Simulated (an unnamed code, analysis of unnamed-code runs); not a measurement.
**Charge-transition level of the Mn on the Ga site in GaP (LDA)**

Subject: Mn on the Ga site in GaP. Wanted: its charge-transition level, in one set-up (LDA, 64-site cell, LDA lattice, 420 eV, k: the single point 1/4 1/4 1/4 then 2x2x2 shifted 0.5 0.5 0.5). The model is a cell of 64 host atoms with 1 Ga taken out and 1 Mn put in. The level is the Fermi energy at which two charge states have equal formation energy, after a correction for the images of the charge. A local or semilocal functional is the cheapest first rung.

What was measured. (0/-1) level above the valence-band top: 0.4 eV, by temperature-dependent Hall effect (quoted in “Electronic structure of transition-atom impurities in GaP”, 1985, V. A. Singh and Alex Zunger, quoting earlier work (1976)). The runs below try to reproduce this.

Program: the unnamed code. Level of theory: plane-wave PAW DFT, LDA; relaxation of all atoms of a defect supercell. Results are calculated unless marked as measured.

## (1) The structure

The cell holds 64 atoms: 31 Ga, 32 P and 1 Mn. Its edges and angles: a = 10.783 Å, b = 10.783 Å, c = 10.783 Å, α = 90.0°, β = 90.0°, γ = 90.0°. It derives from GaP (space group F-43m). Nearest the centre at fractional (0.500, 0.500, 0.500): Mn57 at 0.00 Å, P23 at 2.33 Å, P61 at 2.33 Å, P16 at 2.33 Å, P38 at 2.33 Å, Ga58 at 3.81 Å, Ga60 at 3.81 Å, Ga59 at 3.81 Å.

The host's primitive cell comes from a first run (plane-wave PAW DFT, LDA; relaxation of the host's cell and atoms): vectors of 3.812, 3.812 and 3.812 Å. That is 19.59 Å³ an atom, 3.2 % under the diffraction cell's volume. The supercell is built on it.

## (2) Relaxation, charge 0

Every later number rests on the structure around the defect, so the atoms are relaxed at the host's lattice first.

The input, relax0/input.yaml:

```yaml
relax:
  f_tol: 0.02
  max_steps: 80
  random_displacement: { amplitude: 0.05, seed: 101 }
crystal:
  lattice:
    - [10.78263533, 0.0, 0.0]
    - [0.0, 0.0, -10.78263533]
    - [0.0, 10.78263533, 0.0]
  atoms:
    - { symbol: Ga, position: [0.0, 0.0, 0.0] }
    - { symbol: Ga, position: [0.0, 0.25, 0.25] }
    - { symbol: Ga, position: [0.25, 0.0, 0.25] }
    - { symbol: Ga, position: [0.25, 0.25, 0.0] }
    - { symbol: P, position: [0.125, 0.125, 0.125] }
    - { symbol: P, position: [0.125, 0.375, 0.375] }
    - { symbol: P, position: [0.375, 0.125, 0.375] }
    - { symbol: P, position: [0.375, 0.375, 0.125] }
    - { symbol: Ga, position: [0.0, 0.0, 0.5] }
    - { symbol: Ga, position: [0.0, 0.25, 0.75] }
    - { symbol: Ga, position: [0.25, 0.0, 0.75] }
    - { symbol: Ga, position: [0.25, 0.25, 0.5] }
    - { symbol: P, position: [0.125, 0.125, 0.625] }
    - { symbol: P, position: [0.125, 0.375, 0.875] }
    - { symbol: P, position: [0.375, 0.125, 0.875] }
    - { symbol: P, position: [0.375, 0.375, 0.625] }
    - { symbol: Ga, position: [0.0, 0.5, 0.0] }
    - { symbol: Ga, position: [0.0, 0.75, 0.25] }
    - { symbol: Ga, position: [0.25, 0.5, 0.25] }
    - { symbol: Ga, position: [0.25, 0.75, 0.0] }
    - { symbol: P, position: [0.125, 0.625, 0.125] }
    - { symbol: P, position: [0.125, 0.875, 0.375] }
    - { symbol: P, position: [0.375, 0.625, 0.375] }
    - { symbol: P, position: [0.375, 0.875, 0.125] }
    - { symbol: Ga, position: [0.0, 0.5, 0.5] }
    - { symbol: Ga, position: [0.0, 0.75, 0.75] }
    - { symbol: Ga, position: [0.25, 0.5, 0.75] }
    - { symbol: Ga, position: [0.25, 0.75, 0.5] }
    - { symbol: P, position: [0.125, 0.625, 0.625] }
    - { symbol: P, position: [0.125, 0.875, 0.875] }
    - { symbol: P, position: [0.375, 0.625, 0.875] }
    - { symbol: P, position: [0.375, 0.875, 0.625] }
    - { symbol: Ga, position: [0.5, 0.0, 0.0] }
    - { symbol: Ga, position: [0.5, 0.25, 0.25] }
    - { symbol: Ga, position: [0.75, 0.0, 0.25] }
    - { symbol: Ga, position: [0.75, 0.25, 0.0] }
    - { symbol: P, position: [0.625, 0.125, 0.125] }
    - { symbol: P, position: [0.625, 0.375, 0.375] }
    - { symbol: P, position: [0.875, 0.125, 0.375] }
    - { symbol: P, position: [0.875, 0.375, 0.125] }
    - { symbol: Ga, position: [0.5, 0.0, 0.5] }
    - { symbol: Ga, position: [0.5, 0.25, 0.75] }
    - { symbol: Ga, position: [0.75, 0.0, 0.75] }
    - { symbol: Ga, position: [0.75, 0.25, 0.5] }
    - { symbol: P, position: [0.625, 0.125, 0.625] }
    - { symbol: P, position: [0.625, 0.375, 0.875] }
    - { symbol: P, position: [0.875, 0.125, 0.875] }
    - { symbol: P, position: [0.875, 0.375, 0.625] }
    - { symbol: Ga, position: [0.5, 0.5, 0.0] }
    - { symbol: Ga, position: [0.5, 0.75, 0.25] }
    - { symbol: Ga, position: [0.75, 0.5, 0.25] }
    - { symbol: Ga, position: [0.75, 0.75, 0.0] }
    - { symbol: P, position: [0.625, 0.625, 0.125] }
    - { symbol: P, position: [0.625, 0.875, 0.375] }
    - { symbol: P, position: [0.875, 0.625, 0.375] }
    - { symbol: P, position: [0.875, 0.875, 0.125] }
    - { symbol: Mn, position: [0.5, 0.5, 0.5], spin: 4.0 }
    - { symbol: Ga, position: [0.5, 0.75, 0.75] }
    - { symbol: Ga, position: [0.75, 0.5, 0.75] }
    - { symbol: Ga, position: [0.75, 0.75, 0.5] }
    - { symbol: P, position: [0.625, 0.625, 0.625] }
    - { symbol: P, position: [0.625, 0.875, 0.875] }
    - { symbol: P, position: [0.875, 0.625, 0.875] }
    - { symbol: P, position: [0.875, 0.875, 0.625] }
  host:
    repeats: [2, 2, 2]
    atoms:
      - { symbol: Ga, position: [0.0, 0.0, 0.0] }
      - { symbol: Ga, position: [0.0, 0.5, 0.5] }
      # ... 6 more atoms of the perfect host
basis:
  ecutwfc: 420
  xc_grid: 2
hamiltonian:
  xc: lda
kpoints:
  mp_grid: { grid: [1, 1, 1], shift: [0.25, 0.25, 0.25] }
magnetization:
  spin_polarized: true
  initial_magnetization: 4
  spin_locking: { lock_magnetization: hard }
scf:
  occupations: { method: fermi_dirac, width: 0.01 }
  max_iter: 120
output:
  forces: true
  charged_corrections:
    epsilon: 10.64
    static_epsilon: 12.49
    defect_position: [0.5, 0.5, 0.5]
checkpoint:
  write: "../relax0.run"
  compress: false
  write_wavefunctions: true
  write_every: 100000
```

Run with:

```console
> dft run input.yaml --threads 4 --pin off --max-ram 7536MiB --backend cpu --events-out ev --progress --plain --runs-dir out
```

Numbers of over 12 decimals in the logs are rounded to 6 here.

The log of the run:

```text
[... repeated set-up lines and file paths are left out, and long positions are rounded to six places ...]
Engine: dft, aarch64-unknown-linux-gnu
Pseudopotentials: kind: paw
Pseudopotential: Ga, paw, valence charge 13, recommended cutoff 420 eV (normal), Ga.paw
Pseudopotential: P, paw, valence charge 5, recommended cutoff 420 eV (normal), P.paw
Pseudopotential: Mn, paw, valence charge 15, recommended cutoff 420 eV (normal), Mn.paw
Functional definition: SPW92
  exchange = slater_x
  correlation = pw_c
Crystal: 64 atoms, lattice volume = 1253.646 Å³
Basis set: ecut = 420 eV, 24405 PW (Γ), exchange–correlation on 150×150×150 points (8 copies of the dense FFT grid, shifted against one another)
Bands: 355, of which v1, the nominal top of the filled ones, is band 289 counted from 1 (288 counted from 0)
Symmetry: 1 space group operations
k-points: 1
Non-local potential: Ga, projectors of the file, l = 0: 2, l = 1: 2, l = 2: 3, l = 3: 1
Non-local potential: P, projectors of the file, l = 0: 2, l = 1: 2, l = 2: 2
Non-local potential: Mn, projectors of the file, l = 0: 3, l = 1: 2, l = 2: 3, l = 3: 1
PAW form: soft (Blöchl's): semilocal exchange-correlation on the pseudo side does not see the compensation charge
PAW frozen core: Ga, regenerated for the run's functional, and the local potential with it (the file was generated under x = pbe(κ = 0.804, μ = 0.219515), c = pbe(β = 0.066725))
PAW frozen core: P, regenerated for the run's functional, and the local potential with it (the file was generated under x = pbe(κ = 0.804, μ = 0.219515), c = pbe(β = 0.066725))
PAW frozen core: Mn, regenerated for the run's functional, and the local potential with it (the file was generated under x = pbe(κ = 0.804, μ = 0.219515), c = pbe(β = 0.066725))
PAW one-centre angular grid: Ga, 590 points (default); XC on 64 Gauss nodes
PAW one-centre angular grid: P, 110 points (default); XC on 64 Gauss nodes
PAW one-centre angular grid: Mn, 590 points (default); XC on 64 Gauss nodes
Initial density: superposition of atomic densities (chi_scale 0.1, normalization cell, long waves kept (reshape's long-wave potential 0.20 eV rms))
Starting moments: Σ|m| = 4 μB on 1 of 64 sites
Initial wavefunctions: pseudopotential atomic-orbital guess
Functional: x = slater, c = lda
SCF iter   1: F=—  HF=-142022.420329 eV  |F-HF|=—  |Δ(HF+E_count)|=         —  Δρ=2.53e-2 (↑2.53e-2 ↓2.46e-2)  dr2=4.91e1  dr2_m=6.70e-2  M=4.000 μB ∫|m|=4.885 μB  β_m=0.30  ethr=3.10e-3  ⟨swp⟩=7.5  Hψ=2902  notcnv=0
preconditioner: auto → Resta (q_TF=auto, 2.398 Å⁻¹)  ε∞=4.6  [insulator: Δε(μ)=0.061 eV  Ē_g=13.273 eV  σ=0.010 eV  W_gap=0.91  n_scr=256 (ndim 8)  ℏωp=25.0 eV  f_vac=0.000  D(μ)=8.69/eV (n_scr^D=26)  ε∞_Penn≈4.6]
spin=Collinear: Resta preconditioning applied to the charge; magnetization (m = ρ↑ − ρ↓) channel mixes plain (no charge-response kernel on spin).
SCF iter   2: F=—  HF=-142016.402314 eV  |F-HF|=—  |Δ(HF+E_count)|=    6.02e0  Δρ=1.65e-2 (↑1.62e-2 ↓1.65e-2)  dr2=1.57e1  dr2_m=6.49e-2  M=4.000 μB ∫|m|=4.656 μB  β_m=0.46  ethr=3.10e-3  ⟨swp⟩=3.0  Hψ=1413  notcnv=0  defer=122
SCF iter   3: F=—  HF=-142012.531616 eV  |F-HF|=—  |Δ(HF+E_count)|=    3.87e0  Δρ=8.10e-3 (↑8.10e-3 ↓7.85e-3)  dr2=3.60e0  dr2_m=8.58e-3  M=4.000 μB ∫|m|=4.600 μB  β_m=0.48  ethr=2.72e-3  ⟨swp⟩=2.5  Hψ=1355  notcnv=0  defer=122
SCF iter   4: F=—  HF=-142011.980646 eV  |F-HF|=—  |Δ(HF+E_count)|=   5.51e-1  Δρ=3.97e-3 (↑3.97e-3 ↓2.14e-3)  dr2=3.63e-1  dr2_m=3.34e-2  M=4.000 μB ∫|m|=4.506 μB  β_m=0.54  ethr=6.24e-4  ⟨swp⟩=3.5  Hψ=1311  notcnv=0  defer=122
SCF iter   5: F=—  HF=-142011.948287 eV  |F-HF|=—  |Δ(HF+E_count)|=   3.24e-2  Δρ=1.30e-3 (↑1.30e-3 ↓9.65e-4)  dr2=6.56e-2  dr2_m=3.60e-3  M=4.000 μB ∫|m|=4.541 μB  β_m=0.55  ethr=6.28e-5  ⟨swp⟩=4.0  Hψ=1426  notcnv=0  defer=118
SCF iter   6: F=—  HF=-142011.942834 eV  |F-HF|=—  |Δ(HF+E_count)|=         —  Δρ=6.71e-4 (↑6.71e-4 ↓4.01e-4)  dr2=1.14e-2  dr2_m=1.38e-3  M=4.000 μB ∫|m|=4.484 μB  β_m=0.55  ethr=1.13e-5  ⟨swp⟩=3.5  Hψ=1301  notcnv=0  defer=118
SCF iter   7: F=—  HF=-142011.943501 eV  |F-HF|=—  |Δ(HF+E_count)|=   6.67e-4  Δρ=2.33e-4 (↑2.33e-4 ↓2.09e-4)  dr2=2.05e-3  dr2_m=5.55e-5  M=4.000 μB ∫|m|=4.487 μB  β_m=0.74  ethr=1.98e-6  ⟨swp⟩=2.0  Hψ=1072  notcnv=0  defer=118
SCF iter   8: F=—  HF=-142011.944139 eV  |F-HF|=—  |Δ(HF+E_count)|=   6.39e-4  Δρ=1.95e-4 (↑1.95e-4 ↓8.34e-5)  dr2=9.94e-4  dr2_m=1.13e-4  M=4.000 μB ∫|m|=4.484 μB  β_m=0.65  ethr=3.54e-7  ⟨swp⟩=2.5  Hψ=1295  notcnv=0  defer=118
SCF iter   9: F=—  HF=-142011.944094 eV  |F-HF|=—  |Δ(HF+E_count)|=   4.51e-5  Δρ=6.92e-5 (↑6.92e-5 ↓3.46e-5)  dr2=1.02e-4  dr2_m=1.07e-5  M=4.000 μB ∫|m|=4.485 μB  β_m=0.74  ethr=1.72e-7  ⟨swp⟩=2.5  Hψ=1347  notcnv=0  defer=118
SCF iter  10: F=—  HF=-142011.944106 eV  |F-HF|=—  |Δ(HF+E_count)|=   1.22e-5  Δρ=1.86e-5 (↑1.86e-5 ↓9.35e-6)  dr2=7.84e-6  dr2_m=7.66e-7  M=4.000 μB ∫|m|=4.484 μB  β_m=0.71  ethr=1.77e-8  ⟨swp⟩=2.0  Hψ=1071  notcnv=0  defer=118
SCF iter  11: F=-142011.944103 eV  HF=-142011.944106 eV  |F-HF|=2.32e-6  |Δ(HF+E_count)|=   8.14e-7  Δρ=1.14e-5 (↑1.14e-5 ↓4.24e-6)  dr2=2.72e-6  dr2_m=2.90e-7  M=4.000 μB ∫|m|=4.484 μB  ethr=1.36e-9  ⟨swp⟩=2.5  Hψ=2588  notcnv=0
SCF 1 converged in 11 iterations: F = -142011.944103 eV  dr2 = 2.72e-6
  greatest PAW one-centre occupation: 1.003 electrons in one spin orbital (limit 2), on the Mn atom at site 56 (counted from 0), in its partial waves of l = 1
relax step   1: F+E_penalty+E_count = -142011.94410324 eV  Δ(F+E_penalty+E_count) = +0.000e0 eV  max|allowed force component| = 1.029e0 eV/Å  Δτ_max = 0.0000 Å  (11 SCF iters, dr2 threshold 1.00e-5 eV, accepted)
[... the SCF cycles and remarks between the steps are left out from here to the last step ...]
relax step   2: F+E_penalty+E_count = -142012.76013763 eV  Δ(F+E_penalty+E_count) = -8.160e-1 eV  max|allowed force component| = 4.610e-1 eV/Å  Δτ_max = 0.0677 Å  (8 SCF iters, dr2 threshold 6.61e-5 eV, accepted)
relax step   3: F+E_penalty+E_count = -142012.81465179 eV  Δ(F+E_penalty+E_count) = -5.451e-2 eV  max|allowed force component| = 3.024e-1 eV/Å  Δτ_max = 0.1577 Å  (8 SCF iters, dr2 threshold 1.33e-5 eV, accepted)
relax step   4: F+E_penalty+E_count = -142012.88911140 eV  Δ(F+E_penalty+E_count) = -7.446e-2 eV  max|allowed force component| = 8.975e-2 eV/Å  Δτ_max = 0.1260 Å  (7 SCF iters, dr2 threshold 1.84e-5 eV, accepted)
relax step   5: F+E_penalty+E_count = -142012.89196853 eV  Δ(F+E_penalty+E_count) = -2.857e-3 eV  max|allowed force component| = 2.175e-2 eV/Å  Δτ_max = 0.0134 Å  (8 SCF iters, dr2 threshold 7.09e-7 eV, accepted)
SCF iter   1: F=—  HF=-142012.893376 eV  |F-HF|=—  |Δ(HF+E_count)|=         —  Δρ=1.33e-4 (↑1.33e-4 ↓1.06e-4)  dr2=2.58e-4  dr2_m=8.92e-5  M=4.000 μB ∫|m|=4.463 μB  β_m=0.65  ethr=4.80e-7  ⟨swp⟩=5.0  Hψ=1606  notcnv=0  defer=118
SCF iter   2: F=—  HF=-142012.892332 eV  |F-HF|=—  |Δ(HF+E_count)|=   1.04e-3  Δρ=4.20e-5 (↑4.08e-5 ↓4.20e-5)  dr2=4.10e-5  dr2_m=7.01e-6  M=4.000 μB ∫|m|=4.463 μB  β_m=0.56  ethr=4.46e-8  ⟨swp⟩=2.5  Hψ=1403  notcnv=0  defer=118
SCF iter   3: F=—  HF=-142012.892340 eV  |F-HF|=—  |Δ(HF+E_count)|=   7.92e-6  Δρ=3.07e-5 (↑3.07e-5 ↓1.89e-5)  dr2=7.66e-6  dr2_m=4.62e-6  M=4.000 μB ∫|m|=4.462 μB  β_m=0.57  ethr=7.10e-9  ⟨swp⟩=3.0  Hψ=1371  notcnv=0  defer=118
SCF iter   4: F=—  HF=-142012.892339 eV  |F-HF|=—  |Δ(HF+E_count)|=   1.51e-6  Δρ=8.26e-6 (↑3.37e-6 ↓8.26e-6)  dr2=1.75e-6  dr2_m=1.83e-7  M=4.000 μB ∫|m|=4.462 μB  β_m=0.70  ethr=1.32e-9  ⟨swp⟩=3.0  Hψ=1307  notcnv=0  defer=118
SCF iter   5: F=—  HF=-142012.892341 eV  |F-HF|=—  |Δ(HF+E_count)|=   1.85e-6  Δρ=4.94e-6 (↑4.94e-6 ↓4.47e-6)  dr2=3.60e-7  dr2_m=2.21e-7  M=4.000 μB ∫|m|=4.462 μB  β_m=0.85  ethr=3.03e-10  ⟨swp⟩=3.0  Hψ=1361  notcnv=0  defer=118
SCF iter   6: F=—  HF=-142012.892341 eV  |F-HF|=—  |Δ(HF+E_count)|=   2.60e-7  Δρ=2.62e-6 (↑2.62e-6 ↓1.23e-6)  dr2=9.39e-8  dr2_m=3.10e-8  M=4.000 μB ∫|m|=4.462 μB  β_m=0.88  ethr=6.23e-11  ⟨swp⟩=3.5  Hψ=1434  notcnv=0  defer=118
SCF iter   7: F=—  HF=-142012.892341 eV  |F-HF|=—  |Δ(HF+E_count)|=   2.63e-8  Δρ=1.67e-6 (↑1.67e-6 ↓4.85e-7)  dr2=5.11e-8  dr2_m=5.76e-9  M=4.000 μB ∫|m|=4.462 μB  β_m=0.78  ethr=1.62e-11  ⟨swp⟩=2.5  Hψ=1290  notcnv=0  defer=118
SCF iter   8: F=-142012.892341 eV  HF=-142012.892341 eV  |F-HF|=7.35e-8  |Δ(HF+E_count)|=   8.59e-9  Δρ=1.15e-6 (↑9.34e-7 ↓1.15e-6)  dr2=7.70e-8  dr2_m=3.58e-10  M=4.000 μB ∫|m|=4.462 μB  ethr=8.85e-12  ⟨swp⟩=2.5  Hψ=2180  notcnv=0
SCF 6 converged in 8 iterations: F = -142012.892341 eV  dr2 = 7.70e-8
relax step   6: F+E_penalty+E_count = -142012.89234087 eV  Δ(F+E_penalty+E_count) = -3.723e-4 eV  max|allowed force component| = 6.316e-3 eV/Å  Δτ_max = 0.0039 Å  (8 SCF iters, accepted)
NSCF: frozen V_eff on 1 k-points
the band table was solved once a step of the walk had ended and its energy, with any forces and stress, was formed, with the checks that follow a solve (2788 applications of the Hamiltonian). They found nothing against the state; [...]
SCF converged after 8 iterations
Stability checked in part: among states of this total moment the steps that led to this state did not find it unstable. No probe was made; neither looks for a lower state of another moment (fixed_total_moment; see scf.lower_state_search)
Magnetization: 4.0000 μB (291.0000 up, 287.0000 down)
Absolute magnetization: 4.4611 μB (∫|ρ↑−ρ↓|, with the PAW one-centre terms)
Spin contamination: 0.2154 ħ² per cell (⟨S²⟩ above its minimum at these occupations)
Per-site moments (μB) at R_I (Å): [(-0.000499552, 0.961846), (0.000572675, 0.961453), (0.000564336, 0.961447), [... 61 left out ...]
Free energy (F): -142012.892341 eV
Harris-Foulkes:  -142012.892341 eV  (|F-HF|=7.35e-8)
Internal energy: -142012.889679 eV  (E = F + TS)
E sigma→0 (E₀):  -142012.891010 eV
Entropy (-TS):   -0.002662 eV (-0.042 meV/atom)
Fermi energy:    7.576648 (↑ 7.576648, ↓ 7.457643) eV
--- Per-component energies (eV) ---
  E_band       = -2143.689038
  E_kinetic    = 6189.618264
  E_local      = -70428.519180  (includes V_loc(G=0)·N_el)
  E_nonlocal   = 14606.534920
  E_hartree    = 32404.546788
  E_xc         = -4222.488439
  E_vxc        = -3934.215301  (∫ρ·V_xc dr)
  E_paw        = -77818.583409  (= ΣΔE_a)
  E_vpaw       = -13386.212333  (= ΣTr[D̂ρ^β])
  E_aug_tail   = -0.003943  (compensation charges beyond the density's cutoff)
  E_ewald      = -42801.716758
  E_core_change = 57.722078  (= ΣΔE_core)
  E_smearing   = -0.002662  (= −TS)
  E_closure    = 0.000000  (closes the sum)
  Σ components = -142012.892341   (vs F -142012.892341, Δ=0.00e0)
--- Forces (eV/Å), atoms counted from 1 ---
  atom   1  Ga     0.00062937    -0.00108221    -0.00082285
  atom   2  Ga    -0.00089397    -0.00069477    -0.00020641
  [... 9 atoms left out ...]
  atom  12  Ga     0.00033410     0.00174090    -0.00086089
  [... 3 atoms left out ...]
  atom  16  P     -0.00051918     0.00035854    -0.00086785
  [... 2 atoms left out ...]
  atom  19  Ga    -0.00190120    -0.00041515     0.00337508
  [... 3 atoms left out ...]
  atom  23  P      0.00216406    -0.00116256     0.00004422
  [... 4 atoms left out ...]
  atom  28  Ga     0.00063105     0.00466000    -0.00024568
  [... 9 atoms left out ...]
  atom  38  P     -0.00176220    -0.00100915    -0.00458455
  [... 3 atoms left out ...]
  atom  42  Ga    -0.00204124    -0.00087811     0.00084841
  [... 1 atom left out ...]
  atom  44  Ga     0.00064956     0.00631528     0.00174438
  [... 12 atoms left out ...]
  atom  57  Mn     0.00008338     0.00118443     0.00214380
  [... 3 atoms left out ...]
  atom  61  P     -0.00076010    -0.00232909    -0.00162874
  [... 3 atoms left out ...]
  max |Σ_I F_I| component: 2.07e-5 eV/Å
--- Band table (eV) ---
  k-point 0 ↑: bands = ["-72.6561", "-41.8185", "-41.8053", "-41.6871", [... 347 left out ...] "12.1199", "12.1355", "12.1730", "12.1739"]
  k-point 0 ↓: bands = ["-69.3224", "-38.6556", "-38.6246", "-38.3032", [... 347 left out ...] "12.1430", "12.1583", "12.2153", "12.2184"]
--- Relaxed structure (6 steps of the walk, 6 accepted, 0 SCFs on fresh bases) ---
  F+E_penalty+E_count = -142012.89234087 eV   max|allowed force component| = 6.316e-3 eV/Å
  atoms:
    - { symbol: Ga, position: [0.000328, -0.000176, 0.000643] }
    - { symbol: Ga, position: [0.000503, 0.250321, 0.251502] }
    [... 9 atoms left out ...]
    - { symbol: Ga, position: [0.250692, 0.250200, 0.502525] }
    [... 3 atoms left out ...]
    - { symbol: P, position: [0.376240, 0.375909, 0.624895] }
    [... 2 atoms left out ...]
    - { symbol: Ga, position: [0.250761, 0.499909, 0.250319] }
    [... 3 atoms left out ...]
    - { symbol: P, position: [0.381159, 0.620036, 0.374597] }
    [... 4 atoms left out ...]
    - { symbol: Ga, position: [0.253693, 0.746447, 0.501410] }
    [... 9 atoms left out ...]
    - { symbol: P, position: [0.620677, 0.380725, 0.374495] }
    [... 3 atoms left out ...]
    - { symbol: Ga, position: [0.499307, 0.250027, 0.751781] }
    [... 1 atom left out ...]
    - { symbol: Ga, position: [0.746991, 0.253229, 0.501362] }
    [... 12 atoms left out ...]
    - { symbol: Mn, position: [0.497360, 0.496780, 0.500564] }
    [... 3 atoms left out ...]
    - { symbol: P, position: [0.621050, 0.620516, 0.620768] }
    [... 3 atoms left out ...]
```

It took 5.9 min on 4 threads of Arm Neoverse V2, shared host; peak memory 4.5 GiB; 23 min of CPU time.

The steps of the relaxation:

| step | energy less that of the first step (eV) | largest force component (eV/Å) |
| --- | --- | --- |
| 1 | 0.0000 | 1.0288 |
| 2 | -0.8160 | 0.4610 |
| 3 | -0.8705 | 0.3024 |
| 4 | -0.9450 | 0.0897 |
| 5 | -0.9479 | 0.0218 |
| 6 | -0.9482 | 0.0063 |

The atoms that moved most (Å, from the sites as typed, ahead of the random displacement, the mean shift of all atoms taken out):

| atom | dx | dy | dz | length |
| --- | --- | --- | --- | --- |
| P23 | 0.064 | -0.010 | 0.050 | 0.082 |
| P38 | -0.049 | -0.011 | -0.065 | 0.082 |
| P61 | -0.045 | -0.051 | 0.045 | 0.081 |
| Ga28 | 0.038 | 0.010 | 0.035 | 0.052 |
| Ga44 | -0.034 | 0.009 | -0.038 | 0.052 |
| Mn57 | -0.030 | 0.001 | 0.031 | 0.044 |
| Ga58 | 0.022 | -0.007 | 0.016 | 0.028 |
| Ga60 | -0.014 | 0.019 | 0.015 | 0.028 |

Neighbours of Mn57 at the end:

| atom | distance (Å) |
| --- | --- |
| P23 | 2.276 |
| P38 | 2.276 |
| P16 | 2.281 |
| P61 | 2.289 |
| Ga44 | 3.761 |
| Ga12 | 3.761 |
| Ga28 | 3.762 |
| Ga34 | 3.787 |
| Ga19 | 3.788 |
| Ga42 | 3.797 |
| Ga27 | 3.799 |
| Ga59 | 3.818 |
| Ga58 | 3.818 |
| Ga60 | 3.835 |
| Ga50 | 3.839 |
| Ga51 | 3.840 |

Numbers from this step:

* free energy: -142012.8923 eV
* smearing term TS: 0.002662 eV
* total moment: 4 μB
* integral of the absolute spin density: 4.461 μB
* spin contamination: 0.2154

The relaxation ends 15 meV an atom lower than the displaced start, with a largest force component of 0.0063 eV/Å.

(Continued in part 2 of 2.)

[Logs are printed without paths, hosts, clocks, repeated set-up lines and the standing remarks that a program may print on its own settings, such as how far it seeks lower states.]

[Hosts, paths, dates, database ids (printed as entryN), source tags and the programs' standing remarks are cut or masked in the printed files.]

[For some hosts the program warned that the k-mesh of the response run may be too coarse for force constants and the static dielectric constant; such warnings are not shown here.]
